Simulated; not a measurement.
# Polymorphs of YReF3

Method: DFT PBE, scalar-relativistic, plane waves, PAW. All cells share a 420 eV cutoff and Γ-centred k meshes spaced at most about 0.3 Å⁻¹ (about 0.25 or finer for metals, 2π included). Spin is collinear in cells that carry moments; the others ran without spin or lost their moments.

Energies over the elements count from the elements' standard structures at the same level (F₂ as a molecule), with no fitted energy shifts.

Temperature and zero-point effects are left out. The comparison covers the computed candidates alone. Spin–orbit coupling, which can matter for Re, is left out. In P4mm, Pm-3m at 15.8 Å³/atom an odd number of electrons in the primitive cell allows no gap without spin; a larger cell or a magnetic state could open one. Another magnetic order may lie lower.

Invented guesses were relaxed alike, and ends that match in structure, energy and magnetic state were merged. ΔE counts from the first row. Coordination counts F atoms around Re and Y (those within 1.25 times the shortest such distance or 1.15 times the sum of covalent radii; a plus sign parts nearer from farther groups; the shortest distance is added where it is long for a bond). The ends were matched against large subsets of the Crystallography Open Database and the Materials Project, so a missing match doesn't prove that a structure is unreported.

```json
{"#": "1", "reached from": "Gd3InN type (Pm-3m)", "type and space group": "cubic perovskite, Pm-3m (No. 221)", "atoms": "5", "Å³/atom": "18.4", "coordination": "Y 6, Re 12 from 3.2 Å", "ΔE (meV/atom)": "0", "gap on mesh (eV)": "0.00", "moments": "parallel, 4.2 μB", "in databases": "no match"}
{"#": "2", "reached from": "KNbO3 type (P4mm)", "type and space group": "P4mm (No. 99)", "atoms": "5", "Å³/atom": "13.2", "coordination": "Y 8, Re 1+4", "ΔE (meV/atom)": "54", "gap on mesh (eV)": "0.00", "moments": "none", "in databases": "no match"}
{"#": "3", "reached from": "KTcO3 type (Pm-3m)", "type and space group": "cubic perovskite, Pm-3m (No. 221)", "atoms": "5", "Å³/atom": "15.8", "coordination": "Y 12 from 3.0 Å, Re 6", "ΔE (meV/atom)": "851", "gap on mesh (eV)": "0.00", "moments": "none", "in databases": "no match"}
```

The lowest: Space group Pm-3m (No. 221), cubic, a = 4.514 Å. Y is surrounded by 6 F at 2.26 Å; Re is surrounded by 12 F at 3.19 Å (long contacts); around F lie 2 Y at 2.26 Å, 4 Re at 3.19 Å and 8 F at 3.19 Å. Its energy over the elements is −1.59 eV/atom. It lies below the elements, which doesn't yet make it stable against other compounds or structures. An observed structure of this formula, if there is one, may be missing.

```
Y Re F
1.0
     4.51361    0.00000    0.00000
     0.00000    4.51361    0.00000
     0.00000    0.00000    4.51361
Y Re F
1 1 3
Cartesian
  2.2568 2.2568 2.2568
  0.0000 0.0000 0.0000
  2.2568 2.2568 0.0000
  0.0000 2.2568 2.2568
  2.2568 0.0000 2.2568
```

The second: Space group P4mm (No. 99), tetragonal, a = 3.469 Å, c = 5.495 Å. Y has 8 F at 2.36–2.46 Å and 4 Re at 3.26 Å; Re has 1 F at 2.04 Å, 4 F at 2.46 Å and 4 Y at 3.26 Å; F on a site of symmetry 4mm has 1 Re at 2.04 Å, 4 F at 2.43 Å and 4 Y at 2.46 Å; F on a site of symmetry 2mm is surrounded by 2 Y at 2.36 Å, 6 F at 2.43–2.45 Å and 2 Re at 2.46 Å. Counting F atoms around Re and Y, the first has Y 6, Re 12 from 3.2 Å and the second has Y 8, Re 1+4. Cells relaxed within their symmetry can be saddle points.

```cif
data_structure
_symmetry_space_group_name_H-M 'P4mm'
_symmetry_Int_Tables_number 99
_cell_length_a 3.4693
_cell_length_b 3.4693
_cell_length_c 5.4950
_cell_angle_alpha 90.000
_cell_angle_beta 90.000
_cell_angle_gamma 90.000
_cell_volume 66.14
loop_
_atom_site_label
_atom_site_type_symbol
_atom_site_symmetry_multiplicity
_atom_site_Wyckoff_symbol
_atom_site_fract_x
_atom_site_fract_y
_atom_site_fract_z
_atom_site_occupancy
Y1 Y 1 a 0.00000 0.00000 0.96298 1
Re1 Re 1 b 0.50000 0.50000 0.35325 1
F1 F 1 b 0.50000 0.50000 0.98231 1
F2 F 2 c 0.50000 0.00000 0.67173 1
```

Some structure types and database cells were kept out of the candidates from the start, so a known form may be missing.
